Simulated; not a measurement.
Level of theory: DFT PBE, scalar-relativistic, plane waves, PAW. Cutoff 420 eV, Γ-centred meshes of about 0.25 Å⁻¹ or finer for metals and 0.3 Å⁻¹ for insulators (2π included), Gaussian smearing. Collinear spin where magnetic atoms keep a moment.

Temperature and zero-point effects are left out.

Compare these two cells of MnBr₄, each relaxed at this level.

A. (ferromagnetic moments up to 2.7 μB)

```
Mn Br
1.0
     5.97610    0.00000    0.00000
     0.00000    5.97610    0.00000
     0.00000    0.00000    5.97610
Mn Br
1 4
Direct
  0.00000 0.00000 0.00000
  0.21949 0.21949 0.21949
  0.78051 0.78051 0.21949
  0.78051 0.21949 0.78051
  0.21949 0.78051 0.78051
```

B. (ferromagnetic moments up to 3.0 μB)

```
Mn Br
1.0
     4.32196   -5.28213    0.00000
     4.32196    5.28213    0.00000
     0.00000    0.00000    3.59516
Mn Br
1 4
Cartesian
  4.3220 0.0000 1.7976
  6.7100 0.0000 1.7976
  4.3220 -1.7524 0.0000
  4.3220 1.7524 0.0000
  1.9339 0.0000 1.7976
```

Question: Which is lower in energy, and by how much?

Answer: B is lower, by 33 meV/atom. A has space group P-43m (No. 215), 42.7 Å³/atom and no gap on its mesh; B has space group Cmmm (No. 65), 32.8 Å³/atom and no gap. Counting Br atoms around Mn (those within 1.25 times the shortest such distance or 1.15 times the sum of covalent radii), A has Mn 4 and B has Mn 6. Both come from trial cells of a structure search.

No dispersion correction is applied, so the spacing and binding between layers, chains or molecules are poorly described (P-43m, Cmmm), and this can change margins and order among such cells. No Hubbard U is applied to the open shell of Mn. Another magnetic order may lie lower. In such compounds a missing gap is often an artefact of a semilocal functional without U, since the open shell pins the Fermi level. Cells relaxed within their symmetry can be saddle points.

Of two of the runs behind this (PBE cell relaxation; inputs of 5 atoms), the shorter took 30 s of wall time and the longer 55 s, on 1 to 4 threads of Arm Neoverse V2. Launch command of the longer: `dft run input.yaml --threads 1 --pin off --max-ram 2560MiB --backend cpu --events-out ev --progress --plain --runs-dir out`. The hosts were shared, and the program was a development build.
